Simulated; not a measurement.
All numbers below come from an electronic-structure code, DFT PBE, scalar-relativistic, plane waves, PAW. All cells share a 420 eV cutoff and Γ-centred k meshes spaced at most about 0.3 Å⁻¹ (about 0.25 or finer for metals, 2π included). No spin polarisation.

These are static total energies at zero pressure.

**Question.** Which of these relaxed structures of SiPdRu₅ is the lowest in energy?
A.

```
Si Ru Pd
1.0
     3.95235    0.00000    0.00000
     0.00000    3.95235    0.00000
     0.00000    0.00000    6.45923
Si Ru Pd
1 5 1
Direct
  0.00000 0.00000 0.50000
  0.50000 0.50000 0.00000
  0.50000 0.00000 0.28455
  0.00000 0.50000 0.28455
  0.50000 0.00000 0.71545
  0.00000 0.50000 0.71545
  0.00000 0.00000 0.00000
```

B.

```
Si Ru Pd
1.0
     3.94471    0.00000    0.00000
     0.00000    3.94471    0.00000
     0.00000    0.00000    6.49854
Si Ru Pd
1 5 1
Cartesian
  0.0000 0.0000 3.2493
  0.0000 0.0000 0.0000
  1.9724 0.0000 4.6416
  0.0000 1.9724 4.6416
  1.9724 0.0000 1.8569
  0.0000 1.9724 1.8569
  1.9724 1.9724 0.0000
```

C.

```
Si Ru Pd
1.0
     3.67974    0.00000    0.00000
     0.00000    3.67974    0.00000
     0.00000    0.00000    7.71649
Si Ru Pd
1 5 1
Direct
  0.00000 0.00000 0.00000
  0.00000 0.50000 0.74784
  0.50000 0.00000 0.74784
  0.00000 0.50000 0.25216
  0.50000 0.00000 0.25216
  0.50000 0.50000 0.00000
  0.00000 0.00000 0.50000
```

**Answer.** A. The next of these, B, lies 84 meV/atom higher. Forms: A P4/mmm; B P4/mmm; C P4/mmm. Counting Pd or Ru atoms around Si (for each partner element, those within 1.25 times its shortest distance or 1.15 times the sum of covalent radii, where it is the nearest in units of that sum or under 1.3; a plus sign parts groups by distance over the sum of covalent radii): A has Si 8+2; B has Si 8; C has Si 12. All come from invented guesses. Even the lowest of the cells shown lies +0.08 eV/atom against the elements.

Cells relaxed within their symmetry can be saddle points. Some candidate types were left out of the draw beforehand, so a known form may be missing.
